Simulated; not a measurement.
Method: DFT PBE, scalar-relativistic, plane waves, PAW, and for the lanthanide a 4f-in-core norm-conserving potential. Cutoff 690 eV, Γ-centred meshes of about 0.25 Å⁻¹ or finer for metals and 0.3 Å⁻¹ for insulators (2π included), Gaussian smearing. No spin polarisation.

These relaxed cells of TmMg both derive from the bcc lattice, more or less distorted, and differ in how Tm and Mg are arranged on its sites.

Cell 1.

Space group Pm-3m (No. 221). a = 3.737 Å, b = 3.737 Å, c = 3.737 Å, α = 90.00°, β = 90.00°, γ = 90.00°
```tsv
atom	site	symmetry	x	y	z
Tm	1b	m-3m	0.5000	0.5000	0.5000
Mg	1a	m-3m	0.0000	0.0000	0.0000
```

Cell 2.

Space group Fd-3m:1 (No. 227). a = 7.525 Å, b = 7.525 Å, c = 7.525 Å, α = 90.00°, β = 90.00°, γ = 90.00°
| atom | site | symmetry | x | y | z |
| --- | --- | --- | --- | --- | --- |
| Tm | 8a | -43m | 0.2500 | 0.2500 | 0.2500 |
| Mg | 8b | -43m | 0.0000 | 0.0000 | 0.5000 |

Question: Which of the two orders is favoured, and by what margin per atom?

Answer: Cell 1 (Pm-3m) is lower; cell 2 (Fd-3m) lies 131 meV/atom higher. Cell 1, 26.1 Å³/atom, no gap on its mesh: Tm is surrounded by 8 Mg at 3.24 Å and 6 Tm at 3.74 Å; Mg has 8 Tm at 3.24 Å and 6 Mg at 3.74 Å. Cell 2, 26.6 Å³/atom, no gap on its mesh: Tm is surrounded by 4 Tm at 3.26 Å, 4 Mg at 3.26 Å and 6 Mg at 3.76 Å; around Mg lie 4 Mg at 3.26 Å, 4 Tm at 3.26 Å and 6 Tm at 3.76 Å.

With atoms moved at random, cell 1 came back. Cell 2 had no clear such test and can be a saddle point. Other orderings may lie lower.

The lanthanide is trivalent by construction, without f bands, f moments or other valences.

Wall times, where recorded: PBE cell relaxation (2 runs, 2 to 4 atoms), 17 to 20 s each on one thread; PBE phonon run, 13 min on 3 threads. They ran on Arm Neoverse V2. Launch command of the longest: `dft run input.yaml --threads 3 --pin off --max-ram 8448MiB --backend cpu --events-out ev --progress --plain --runs-dir out`. Each time covers all that its run computed. The hosts were shared with other jobs. The program was a development build.
